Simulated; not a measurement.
# CS$_{2}$: settings compared

Launch command:

```bash
dft run input.yaml --threads 1 --pin off --max-ram 2560MiB --backend cpu --events-out ev --progress --plain --runs-dir out
```

input.yaml:

```yaml
crystal:
  lattice:
    - [2.842431, 1.660776, 0.0]
    - [2.842431, -1.660776, 0.0]
    - [0.961217, 0.0, -10.52532]
  atoms:
    - { symbol: S, position: [0.3142, 0.3142, 0.124] }
    - { symbol: S, position: [0.6858, 0.6858, 0.876] }
    - { symbol: C, position: [0.0, 0.0, 0.0] }
  symmetry: { tolerance: 0.0003 }
kpoints:
  mp_grid: { grid: [6, 6, 2], shift: [0, 0, 0] }
magnetization:
  spin_polarized: false
scf:
  occupations: { method: fermi_dirac }
hamiltonian:
  pseudopotentials: { kind: paw }
  xc: pbe
basis:
  ecutwfc: 420
output:
  forces: true
  stress: true
  eigenvalues: true
```

Origin of the cell: a known structure type with other elements, at an estimated volume, so it need not be a known compound.

The smearing width isn't typed, so it takes its default of 0.1 eV.

Output of this run (shortened):

```
Pseudopotentials: kind: paw
Pseudopotential: S, paw, valence charge 6, recommended cutoff 420 eV (normal), S.paw
Pseudopotential: C, paw, valence charge 4, recommended cutoff 420 eV (normal), C.paw
Functional definition: PBE
  exchange = pbe_x(kappa = kappa, mu = beta*pi^2/3)
  correlation = pbe_c(beta = beta)
Crystal: 3 atoms, lattice volume = 99.373 Å³
Basis set: ecut = 420 eV, 1983 PW (Γ), exchange–correlation on 48×48×144 points (8 copies of the dense FFT grid, shifted against one another)
Bands: 12, of which v1, the nominal top of the filled ones, is band 8 counted from 1 (7 counted from 0)
Symmetry: 4 space group operations
Space group: C2/m (ITA 12), of the structure as read, at distance tolerance 1.4e-3 Å
k-points: 26 of 72
[… 4 lines left out …]
Initial density: superposition of atomic densities (neutral atoms: chi_scale 0, normalization atom), corrected by the library's trained network
Functional: x = pbe(κ = 0.804, μ = 0.219515), c = pbe(β = 0.066725)
SCF iter   1: F=—  HF=-2049.607634 eV  Δρ=3.17e-3  dr2=2.16e-2
SCF iter   2: F=—  HF=-2049.607605 eV  Δρ=2.54e-3  dr2=1.66e-2
SCF iter   3: F=—  HF=-2049.605073 eV  Δρ=4.54e-4  dr2=3.52e-4
SCF iter   4: F=—  HF=-2049.605117 eV  Δρ=1.09e-4  dr2=1.21e-5
SCF iter   5: F=—  HF=-2049.605227 eV  Δρ=2.15e-5  dr2=4.14e-7
SCF iter   6: F=-2049.605227 eV  HF=-2049.605227 eV  Δρ=5.77e-6  dr2=2.75e-8
SCF 1 converged in 6 iterations: F = -2049.605227 eV  dr2 = 2.75e-8
SCF converged after 6 iterations
Free energy (F): -2049.605227 eV
Harris-Foulkes:  -2049.605227 eV  (|F-HF|=2.22e-9)
Internal energy: -2049.536248 eV  (E = F + TS)
E sigma→0 (E₀):  -2049.570737 eV
Entropy (-TS):   -0.068978 eV (-22.993 meV/atom)
Fermi energy:    -0.199806 eV
--- Per-component energies (eV) ---
  E_band       = -96.165349
  E_kinetic    = 278.696314
  E_local      = -1754.682875  (includes V_loc(G=0)·N_el)
  E_nonlocal   = 84.794886
  E_hartree    = 766.160647
  E_xc         = -233.932171
  E_vxc        = -223.382415  (∫ρ·V_xc dr)
  E_paw        = -1297.426554  (= ΣΔE_a)
  E_vpaw       = -13.912696  (= ΣTr[D̂ρ^β])
  E_aug_tail   = 0.000006  (compensation charges beyond the density's cutoff)
  E_ewald      = 106.853498
  E_smearing   = -0.068978  (= −TS)
  Σ components = -2049.605227   (vs F -2049.605227, Δ=0.00e0)
--- Forces (eV/Å), atoms counted from 1 ---
  atom   1  S     -0.029634     0.000000     0.838098
  atom   2  S      0.029634     0.000000    -0.838098
  atom   3  C      0.000000     0.000000     0.000000
  max |Σ_I F_I| component: 1.11e-16 eV/Å
--- Stress (GPa, compression-positive) ---
      -12.006048       0.000000       0.124680
        0.000000     -11.935156       0.000000
        0.124680       0.000000      -3.528543
  P = ⅓ Tr σ = -9.1566 GPa (-91.566 kbar)
```

The same input was run again with these changes:

1. `scf.initial_density.chi_scale` default → 0.0; `scf.lower_state_search` default → light
2. `scf.mixing.preconditioner` default → ldos
3. `kpoints.mp_grid.shift` [0, 0, 0] → [0.5, 0.5, 0.5]
4. `scf.occupations` { method: fermi_dirac } → { method: fixed }; `scf.max_iter` default → 100

| run | end | SCF iterations | P (GPa) | max force component (eV/Å) | moment (μB) | ΔE(σ→0) (meV/atom) |
| --- | --- | --- | --- | --- | --- | --- |
| base | converged | 6 | -9.16 | 0.838 | – | 0 |
| 1 | converged | 7 | -9.16 | 0.838 | – | 0.00 |
| 2 | converged | 6 | -9.16 | 0.838 | – | 0.00 |
| 3 | converged | 6 | -9.06 | 1.019 | – | 20.36 |
| 4 | converged | 7 | -8.86 | 1.067 | – | 43.43 |

Energies are compared only where functional, datasets, charge and starting cell are the same.

Not properties of the system: run 4 (fixed occupations whatever the gap).

Caveats of the base run: the k mesh is coarse if the cell is a metal.

The base run took 1.5 s on 1 thread of Arm Neoverse V2, with other jobs on the host, peak memory 0.33 GiB, from the program's own first density.
